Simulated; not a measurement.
All numbers below come from DFT PBE, scalar-relativistic, plane waves, PAW. Settings: cutoff 420 eV, Γ-centred meshes spaced at most about 0.3 Å⁻¹, and about 0.25 Å⁻¹ or finer for metals (2π included), Gaussian smearing. No spin polarisation.

All energies are static (0 K, no zero-point motion).

Compare these two cells of SnGeP₆, each relaxed at this level.

A.

```cif
data_structure
_symmetry_space_group_name_H-M 'P3m1'
_symmetry_Int_Tables_number 156
_cell_length_a 3.5954
_cell_length_b 3.5954
_cell_length_c 16.6666
_cell_angle_alpha 90.000
_cell_angle_beta 90.000
_cell_angle_gamma 120.000
_cell_volume 186.58
loop_
_atom_site_label
_atom_site_type_symbol
_atom_site_symmetry_multiplicity
_atom_site_Wyckoff_symbol
_atom_site_fract_x
_atom_site_fract_y
_atom_site_fract_z
_atom_site_occupancy
Sn1 Sn 1 a 0.00000 0.00000 0.09803 1
Ge1 Ge 1 a 0.00000 0.00000 0.25946 1
P1 P 1 a 0.00000 0.00000 0.55147 1
P2 P 1 c 0.66667 0.33333 0.61908 1
P3 P 1 b 0.33333 0.66667 0.73069 1
P4 P 1 a 0.00000 0.00000 0.79830 1
P5 P 1 b 0.33333 0.66667 0.32506 1
P6 P 1 b 0.33333 0.66667 0.01791 1
```

B.

```cif
data_structure
_symmetry_space_group_name_H-M 'P-3m1'
_symmetry_Int_Tables_number 164
_cell_length_a 7.0158
_cell_length_b 7.0158
_cell_length_c 8.6734
_cell_angle_alpha 90.000
_cell_angle_beta 90.000
_cell_angle_gamma 120.000
_cell_volume 369.72
loop_
_atom_site_label
_atom_site_type_symbol
_atom_site_symmetry_multiplicity
_atom_site_Wyckoff_symbol
_atom_site_fract_x
_atom_site_fract_y
_atom_site_fract_z
_atom_site_occupancy
Sn1 Sn 2 d 0.33333 0.66667 0.83302 1
Ge1 Ge 2 d 0.33333 0.66667 0.37168 1
P1 P 6 i 0.17046 0.34091 0.54709 1
P2 P 6 i 0.66188 0.83094 0.04039 1
```

Problem. Which is lower in energy, and by how much?

Solution. B is lower, by 17 meV/atom. A has space group P3m1 (No. 156), 23.3 Å³/atom and no gap on its mesh; B has space group P-3m1 (No. 164), 23.1 Å³/atom and no gap. Counting P atoms around Ge and Sn (those within 1.25 times the shortest such distance or 1.15 times the sum of covalent radii; a plus sign parts nearer from farther groups), A has Sn 3, Ge 3 and B has Sn 3+3, Ge 3. A holds P–P nets (shortest 2.36 Å); B holds P–P units of three or more atoms (shortest 2.17 Å). Even the lower one lies +0.10 eV/atom against the reference forms of the elements (uncorrected), so neither is stable at this level. Both come from invented guesses. The lowest form computed isn't among them: it has space group R3m (No. 160), 20.1 Å³/atom and lies 113 meV/atom below the best shown.

The k mesh leaves some 4 meV/atom of noise in the energy of each metallic cell. Weakly bound directions are ill-defined at this level, which has no dispersion term (P3m1), and this can change margins and order among such cells. Cells relaxed within their symmetry can be saddle points. Some structure types and database cells were kept out of the candidates from the start, so a known form may be missing.
